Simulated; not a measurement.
# ScF3 (ReO3 type): equation of state and elastic constants

The task here is to estimate one member of a computed series from the others.

Program: an electronic-structure code. Level of theory: DFT PBE, scalar-relativistic, plane waves, PAW. These are calculated values, not measurements.

## The system as given

Symmetry: Pm-3m, No. 221, cubic system. Conventional cell: a = 4.063 Å, b = 4.063 Å, c = 4.063 Å, α = 90.00°, β = 90.00°, γ = 90.00°. Sc (site symmetry m-3m) is surrounded by 6 F at 2.03 Å. F (site symmetry 4/mmm) has 2 Sc at 2.03 Å as nearest neighbours.

Coordinates:

```cif
data_structure
_symmetry_space_group_name_H-M 'Pm-3m'
_symmetry_Int_Tables_number 221
_cell_length_a 4.0631
_cell_length_b 4.0631
_cell_length_c 4.0631
_cell_angle_alpha 90.000
_cell_angle_beta 90.000
_cell_angle_gamma 90.000
_cell_volume 67.08
loop_
_atom_site_label
_atom_site_type_symbol
_atom_site_symmetry_multiplicity
_atom_site_Wyckoff_symbol
_atom_site_fract_x
_atom_site_fract_y
_atom_site_fract_z
_atom_site_occupancy
Sc1 Sc 1 a 0.00000 0.00000 0.00000 1
F1 F 3 d 0.50000 0.00000 0.00000 1
```

An earlier run at PBE left this cell at 16.769 Å³/atom and 0.00 GPa (8×8×8 mesh).

Volume factors to run: 0.980, 1.020, 0.960, 1.040, 1.070, 1.100, 0.945.

The first run:

File input.yaml:

```yaml
crystal:
  lattice:
    - [4.0357943069, 0.0, 0.0]
    - [0.0, 4.0357943069, 0.0]
    - [0.0, 0.0, 4.0357943069]
  atoms:
    - { symbol: Sc, position: [0.0, 0.0, 0.0] }
    - { symbol: F, position: [0.5, 0.0, 0.0] }
    - { symbol: F, position: [0.0, 0.0, 0.5] }
    - { symbol: F, position: [0.0, 0.5, 0.0] }
basis:
  ecutwfc: 420
  ecutrho_ratio: 4
kpoints:
  mp_grid: { grid: [8, 8, 8] }
hamiltonian:
  xc: pbe
scf:
  occupations: { method: gaussian, width: 0.05 }
output:
  forces: true
  stress: true
  eigenvalues: true
```

On the command line:

```console
$ dft run input.yaml --threads 4 --pin off --max-ram 7168MiB --backend cpu --events-out ev --progress --plain --runs-dir out
```

Among the steps run: At 0.980 of the relaxed volume; Scaling the volume by 1.020; Scaling the volume by 0.960; Volume × 1.040; At 1.070 of the relaxed volume; At 1.100 of the relaxed volume; At 0.945 of the relaxed volume.

One of the session's tables, all rows but one given; the rest of the session is left out.

It belongs to the step «Energy and pressure against volume». 

| volume (Å³/atom) | energy (meV/atom) | pressure (GPa) | gap (eV) |
| --- | --- | --- | --- |
| 15.846 | 15.69 | 5.74 | 6.44 |
| 16.098 | ? | ? | ? |
| 16.433 | 1.93 | 1.89 | 6.25 |
| 16.769 | 0.00 | 0.00 | 6.14 |
| 17.104 | 1.80 | -1.70 | 6.04 |
| 17.440 | 7.05 | -3.23 | 5.93 |
| 17.943 | 20.31 | -5.22 | 5.78 |
| 18.446 | 39.52 | -6.92 | 5.63 |

Q: Estimate the row for volume (Å³/atom) = 16.098 from the others.

Worked estimate for «energy (meV/atom)». A straight line through the neighbours (15.846, 15.69) and (16.433, 1.93) gives 15.69 + (1.93 − 15.69) × (16.098 − 15.846) / (16.433 − 15.846) = 9.78; a parabola fitted to 3 rows on both sides gives 8.16.

As computed: energy (meV/atom): 8.07; pressure (GPa): 4.00; gap (eV): 6.36. In «energy (meV/atom)» the line misses by +1.71 and the parabola by +0.09.

Wall times with 4 atoms in the input, where recorded: PBE single point (8 runs), 0.6 to 7.5 s each; PBE elastic-constant run, 8.1 s. They ran on 4 threads of Arm Neoverse V2. The times give a sense of scale, and aren't a controlled comparison. The hosts were shared, and the program was a development build.
